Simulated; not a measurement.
InGa3N4: stable or not

The structure comes from a generated guess, relaxed at this level; another structure or a mixture of phases may lie lower.

Theory: DFT PBE, scalar-relativistic, plane waves, PAW. Cutoff 420 eV, Γ-centred 8×8×8 mesh (8-atom cell), Gaussian smearing of 0.02 eV, no spin polarisation.

```
In Ga N
1.0
    -2.33939    2.33939    4.65338
     2.33939   -2.33939    4.65338
     2.33939    2.33939   -4.65338
In Ga N
1 3 4
Direct
  0.50000 0.50000 0.00000
  0.75000 0.25000 0.50000
  0.25000 0.75000 0.50000
  0.00000 0.00000 0.00000
  0.89973 0.36482 0.00000
  0.63518 0.63518 0.53492
  0.36482 0.89973 0.00000
  0.10027 0.10027 0.46508
```

Formation energies are uncorrected and refer to the elements' standard structures at the same level (N₂ as a molecule).

Task: These tests were run: energy against the elements; random kick, then relaxation without symmetry; phonons on a 2×2×2 q mesh; elastic tensor. What do they show?

Result:

```json
{"test": "energy against the elements", "result": "−0.269 eV/atom"}
{"test": "random kick, then relaxation without symmetry", "result": "returns"}
{"test": "phonons on a 2×2×2 q mesh", "result": "no imaginary mode on the mesh"}
{"test": "elastic tensor", "result": "least eigenvalue 99 GPa"}
```

It fails none of these tests. Whether a mixture of other phases lies lower isn't tested here.

The kick test ran on a coarse mesh. The run for the phonons used an 8×8×8 k mesh. The run for the elastic tensor used an 8×8×8 k mesh.

Wall time of the runs, where recorded: PBE single point (8 atoms), 3.5 s; PBE cell relaxation (8 atoms), 16 s; PBE elastic-constant run (8 atoms), 9.9 min; PBE phonon run, 28 min. They ran on 4 threads of Arm Neoverse V2. Launch command: `dft run input.yaml --threads 4 --pin off --max-ram 8192MiB --backend cpu --events-out ev --progress --plain --runs-dir out`. Each time covers all that its run computed. The hosts were shared with other jobs. The program was a development build.
